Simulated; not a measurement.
5 guesses for NaBe4 and where they end

Method: DFT PBE, scalar-relativistic, plane waves, PAW. Settings: cutoff 420 eV, Γ-centred meshes spaced at most about 0.3 Å⁻¹, and about 0.25 Å⁻¹ or finer for metals (2π included), Gaussian smearing. No spin polarisation in the final relaxations.

Each guess was relaxed in cell and atoms at zero pressure, within the symmetry of its start. All energies are static (0 K, no zero-point motion). Coordination counts all near atoms (those within 1.25 times the shortest distance at each site; a plus sign parts nearer from farther groups; a slash parts the counts of unlike sites).

```
guess    made from  start group  V start (Å³/atom)  end group  V end (Å³/atom)  coordination at the end  gap on mesh (eV)  E over the lowest end (meV/atom)
    1   ErAu4 type         I4/m                8.9     I4/mmm             11.5           Na 8+8, Be 1+6                 0                               134
    2  random cell        Pm-3m               11.0          ?                ?                        ?                 ?                                 ?
    3    Co4H type        P-3m1                8.9      P-3m1             10.5          Na 6+6, Be 9/12                 0                                 0
    4   TaTe4 type         P4cc                9.2     P4/mcc             11.7               Na 2, Be 5                 0                               273
    5  random cell        F-43m               12.1      F-43m             13.7            Na 12, Be 6+3                 0                               363
```

Guess 2 as it starts:

```cif
data_structure
_symmetry_space_group_name_H-M 'Pm-3m'
_symmetry_Int_Tables_number 221
_cell_length_a 3.8020
_cell_length_b 3.8020
_cell_length_c 3.8020
_cell_angle_alpha 90.000
_cell_angle_beta 90.000
_cell_angle_gamma 90.000
_cell_volume 54.96
loop_
_atom_site_label
_atom_site_type_symbol
_atom_site_symmetry_multiplicity
_atom_site_Wyckoff_symbol
_atom_site_fract_x
_atom_site_fract_y
_atom_site_fract_z
_atom_site_occupancy
Na1 Na 1 b 0.50000 0.50000 0.50000 1
Be1 Be 3 d 0.50000 0.00000 0.00000 1
Be2 Be 1 a 0.00000 0.00000 0.00000 1
```

Problem. Fill in the missing row: what does this guess relax into, and where does it rank?

Solution. It ends in space group Pm-3m (No. 221), with a = 3.978 Å, 12.6 Å³/atom and no gap. It lies 129 meV/atom over the lowest end, above guess 3 and within the noise of guess 1. Counting all near atoms, this end has Na 12+8, Be 2/6 and the lowest (guess 3) has Na 6+6, Be 9/12.

```cif
data_structure
_symmetry_space_group_name_H-M 'P 1'
_symmetry_Int_Tables_number 1
_cell_length_a 3.9785
_cell_length_b 3.9785
_cell_length_c 3.9785
_cell_angle_alpha 90.000
_cell_angle_beta 90.000
_cell_angle_gamma 90.000
_cell_volume 62.97
loop_
_atom_site_label
_atom_site_type_symbol
_atom_site_fract_x
_atom_site_fract_y
_atom_site_fract_z
_atom_site_occupancy
Na1 Na 0.50000 0.50000 0.50000 1
Be1 Be 0.50000 0.00000 0.00000 1
Be2 Be 0.00000 0.50000 0.00000 1
Be3 Be 0.00000 0.00000 0.50000 1
Be4 Be 0.00000 0.00000 0.00000 1
```

The zero of energy is the elements' standard structures at the same level; no fitted shifts are applied.

Problem. Is the lowest end bound against the elements?

Solution. No: its formation energy is +0.45 eV/atom. A positive value: parting into the elements would lower its energy.

The k mesh leaves some 4 meV/atom of noise in the energy of each metallic cell. Cells relaxed within their symmetry can be saddle points; a later kick test found a lower structure for NaBe4 Pm-3m. A lower structure may well exist outside this small set. Some types were kept out of the candidates beforehand, so the set may lack a known form.

Timing: 5 of the runs behind this (PBE cell relaxation; inputs of 5 to 10 atoms) needed 9.8 to 53 s of wall time each (median 23 s), on one thread of Arm Neoverse V2. Launch command: `dft run input.yaml --threads 1 --pin off --max-ram 2560MiB --backend cpu --events-out ev --progress --plain --runs-dir out`. The hosts were shared, and the program was a development build.
